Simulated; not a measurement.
Method: DFT PBE, scalar-relativistic, plane waves, PAW. All cells share a 420 eV cutoff and Γ-centred k meshes spaced at most about 0.3 Å⁻¹ (2π included). No spin polarisation.

All energies are static (0 K, no zero-point motion).

Question: Order these relaxed structures of Sn2PbO3 by energy, lowest first, with the energy over the lowest of them.
A.

```xyz
12
Lattice="3.9238 0.0000 0.0000 0.0000 3.9238 0.0000 0.0000 0.0000 15.9031" Properties=species:S:1:pos:R:3 pbc="T T T"
Sn    0.0000    1.9619    1.1436
Sn    0.0000    1.9619    6.5591
Sn    1.9619    0.0000   14.7595
Sn    1.9619    0.0000    9.3440
Pb    0.0000    1.9619   11.7253
Pb    1.9619    0.0000    4.1778
O     0.0000    0.0000   10.4784
O     0.0000    0.0000    0.0000
O     0.0000    0.0000    5.4247
O     1.9619    1.9619   10.4784
O     1.9619    1.9619    0.0000
O     1.9619    1.9619    5.4247
```

B.

```xyz
12
Lattice="3.9197 0.0000 0.0000 0.0000 3.9197 0.0000 0.0000 0.0000 15.6608" Properties=species:S:1:pos:R:3 pbc="T T T"
Sn    0.0000    0.0000    1.2753
Sn    1.9599    1.9599    3.9634
Sn    1.9599    1.9599    9.3121
Sn    1.9599    1.9599   14.6484
Pb    0.0000    0.0000    6.3429
Pb    0.0000    0.0000   11.6943
O     0.0000    1.9599    0.0815
O     0.0000    1.9599    5.0511
O     0.0000    1.9599   10.4011
O     1.9599    0.0000    0.0815
O     1.9599    0.0000    5.0511
O     1.9599    0.0000   10.4011
```

Answer: B (0 meV/atom), A (12 meV/atom). Forms: B P4mm; A P4/nmm. Counting O atoms around Pb and Sn (those within 1.25 times the shortest such distance or 1.15 times the sum of covalent radii, 1.27 where that leaves under three): B has Sn 4, Pb 4; A has Sn 4, Pb 4. Both come from invented guesses. Shaken at random and relaxed again, A came back. The lowest form computed isn't among them: it has space group Pmmn (No. 59), 20.1 Å³/atom and lies 14 meV/atom below the best shown.

No dispersion correction is applied, so the spacing and binding between layers, chains or molecules are poorly described (P4mm, P4/nmm), and this can change margins and order among such cells. These runs have no spin–orbit coupling, which can matter for Pb. Cells without such a test can be saddle points. Some types were kept out of the candidates beforehand, so the set may lack a known form.
